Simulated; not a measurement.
Theory: DFT PBE, scalar-relativistic, plane waves, PAW. Several structures of Cd4P from a search were relaxed, and the powder pattern of one of them was computed from 10° to 70° in 2θ (λ = 1.5406 Å).

Cu Kα1 powder pattern (kinematic, no thermal factors).
```csv
2θ (°),relative intensity
13.88,3
20.03,6
20.37,1
24.73,3
27.97,18
31.58,9
32.25,100
34.85,14
35.47,3
40.70,9
41.42,35
42.51,3
43.38,7
45.10,1
47.57,9
50.73,13
52.26,9
53.00,2
54.49,1
55.21,7
57.81,2
60.02,11
60.85,4
61.53,2
61.95,3
64.88,6
65.94,2
67.49,5
69.41,2
69.79,20
```

Problem. Which structure gives it?
A.

```cif
data_structure
_symmetry_space_group_name_H-M 'P4/nmm:1'
_symmetry_Int_Tables_number 129
_cell_length_a 6.1606
_cell_length_b 6.1606
_cell_length_c 6.3747
_cell_angle_alpha 90.000
_cell_angle_beta 90.000
_cell_angle_gamma 90.000
_cell_volume 241.94
loop_
_atom_site_label
_atom_site_type_symbol
_atom_site_symmetry_multiplicity
_atom_site_Wyckoff_symbol
_atom_site_fract_x
_atom_site_fract_y
_atom_site_fract_z
_atom_site_occupancy
Cd1 Cd 2 a 0.00000 0.00000 0.00000 1
Cd2 Cd 2 c 0.50000 0.00000 0.14408 1
Cd3 Cd 4 e 0.25000 0.75000 0.50000 1
P1 P 2 c 0.50000 0.00000 0.73271 1
```

B.

```cif
data_structure
_symmetry_space_group_name_H-M 'P-1'
_symmetry_Int_Tables_number 2
_cell_length_a 4.8044
_cell_length_b 6.5006
_cell_length_c 8.2967
_cell_angle_alpha 70.231
_cell_angle_beta 88.665
_cell_angle_gamma 72.299
_cell_volume 231.38
loop_
_atom_site_label
_atom_site_type_symbol
_atom_site_symmetry_multiplicity
_atom_site_Wyckoff_symbol
_atom_site_fract_x
_atom_site_fract_y
_atom_site_fract_z
_atom_site_occupancy
Cd1 Cd 2 i 0.88706 0.73021 0.54835 1
Cd2 Cd 2 i 0.95000 0.73110 0.08516 1
Cd3 Cd 2 i 0.49512 0.63014 0.31537 1
Cd4 Cd 2 i 0.51720 0.71595 0.85158 1
P1 P 2 i 0.97013 0.98270 0.74264 1
```

C.

```cif
data_structure
_symmetry_space_group_name_H-M 'Fd-3m:1'
_symmetry_Int_Tables_number 227
_cell_length_a 10.0190
_cell_length_b 10.0190
_cell_length_c 10.0190
_cell_angle_alpha 90.000
_cell_angle_beta 90.000
_cell_angle_gamma 90.000
_cell_volume 1005.72
loop_
_atom_site_label
_atom_site_type_symbol
_atom_site_symmetry_multiplicity
_atom_site_Wyckoff_symbol
_atom_site_fract_x
_atom_site_fract_y
_atom_site_fract_z
_atom_site_occupancy
Cd1 Cd 32 e 0.39554 0.39554 0.39554 1
P1 P 8 a 0.50000 0.00000 0.50000 1
```

Solution. A. Its strongest line, at 2θ = 32.25°, has d = λ/(2 sin θ) = 2.774 Å and is the (2 0 1) reflection of the conventional P4/nmm cell with a = 6.161 Å, c = 6.375 Å. The others have their strongest lines at 30.9° (Fd-3m); 33.6° (P-1). In energy it lies 123 meV/atom above the lowest of those shown.

These are computed cells and needn't be stable.

Time and hardware: 3 of the runs behind this (PBE cell relaxation; inputs of 10 atoms) took 83 s to 12 min of wall time each, on one thread of Intel Xeon Platinum 8375C (Ice Lake). Launch command: `dft run input.yaml --threads 1 --pin off --max-ram 2560MiB --backend cpu --events-out ev --progress --plain --runs-dir out`. The hosts were shared with other jobs. The program was a development build.
